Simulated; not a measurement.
zincblende-structured TiTe

Computed with an electronic-structure code (plane waves, PAW, 500 eV cutoff): r²SCAN, scalar-relativistic, collinear spin, 10×10×10 k-mesh, Gaussian smearing of 0.05 eV; PAW files: the program's generated set soft_2.

```yaml
crystal:
  lattice:
    - [0.00000, 3.24214, 3.24214]
    - [3.24214, 0.00000, 3.24214]
    - [3.24214, 3.24214, 0.00000]
  atoms:
    - { symbol: Ti, position: [0.00000, 0.00000, 0.00000] }
    - { symbol: Te, position: [0.25000, 0.25000, 0.25000] }
```

This is a trial structure; measured cells of the compound in the Crystallography Open Database are in space group P63/mmc.

Magnetic state: ferromagnetic, site spin moments Ti 1.66; Te -0.06 μB.

The run above is the reference. The same cell was run again with other input settings; several of them aren't fit for production, so the rows show the settings' effect and aren't properties of the material.

| keys changed | outcome | ΔE (meV/atom) | P (GPa) | gap on the mesh (eV) | cell moment (μB) | largest force component (eV/Å) | SCF iterations | rough core-seconds | new warnings |
| --- | --- | --- | --- | --- | --- | --- | --- | --- | --- |
| none (reference) | converged | 0.0 | 0.0 | 0.03 | 2.00 | 0.000 | – | – | – |
| scf.occupations.method: "gaussian" → "cold"; scf.mixing.preconditioner: "none"; scf.eigensolver.kind: "davidson" | converged | -0.1 | 0.0 | 0.04 | 2.00 | 0.000 | 13 | 60 | – |
| scf.occupations.width: 0.05 → 0.025; kpoints.mp_grid.grid: [10, 10, 10] → [12, 12, 12]; scf.convergence.dr2_threshold: 1e-08 | converged | 0.0 | 0.0 | 0.02 | 2.00 | 0.000 | 18 | 80 | stress scf threshold loose |
| scf.occupations.method: "gaussian" → "methfessel_paxton"; scf.occupations.width: 0.05 → 0.2; kpoints.mp_grid.grid: [10, 10, 10] → [12, 12, 12] | converged | 1.5 | 0.0 | 0.01 | 2.00 | 0.000 | 20 | 70 | – |

ΔE is the energy with the smearing extrapolated to zero. It is left out where the change alters the Hamiltonian or the spin treatment. The varied runs start from atomic densities (corrected by the program's trained start where that serves), with the default search for lower states unless a row changes it, while the reference went on from a saved state, so a magnet may end in another state whatever the setting.

What happens with these changes: hamiltonian.xc: "r2scan" → "rpbe"; basis.xc_grid: 2; scf.eigensolver.kind: "davidson"; basis.precision: "f64"?

outcome converged, P (GPa) -0.4, gap on the mesh (eV) metal, cell moment (μB) 2.00, largest force component (eV/Å) 0.000, SCF iterations 12, rough core-seconds 22.

What happens with these changes: scf.lower_state_search: "standard"; hamiltonian.xc: "r2scan" → "pbesol"?

outcome converged, P (GPa) -4.0, gap on the mesh (eV) metal, cell moment (μB) 2.00, largest force component (eV/Å) 0.000, SCF iterations 12, rough core-seconds 22.

1 further run (cut off, refused for memory, with changed atoms or starts, or in doubt) is left out.

Of the reference: For elements this heavy, spin–orbit coupling would shift levels and gaps; it isn't included here. The run wasn't fully tested for a lower electronic state. Site moments are of spin, integrated over atomic spheres. The moments were started parallel, and the real magnetic order may be another.

Hardware for the timed runs behind this: 2 threads of Arm Neoverse V2. The hosts were shared, and the program was a development build.
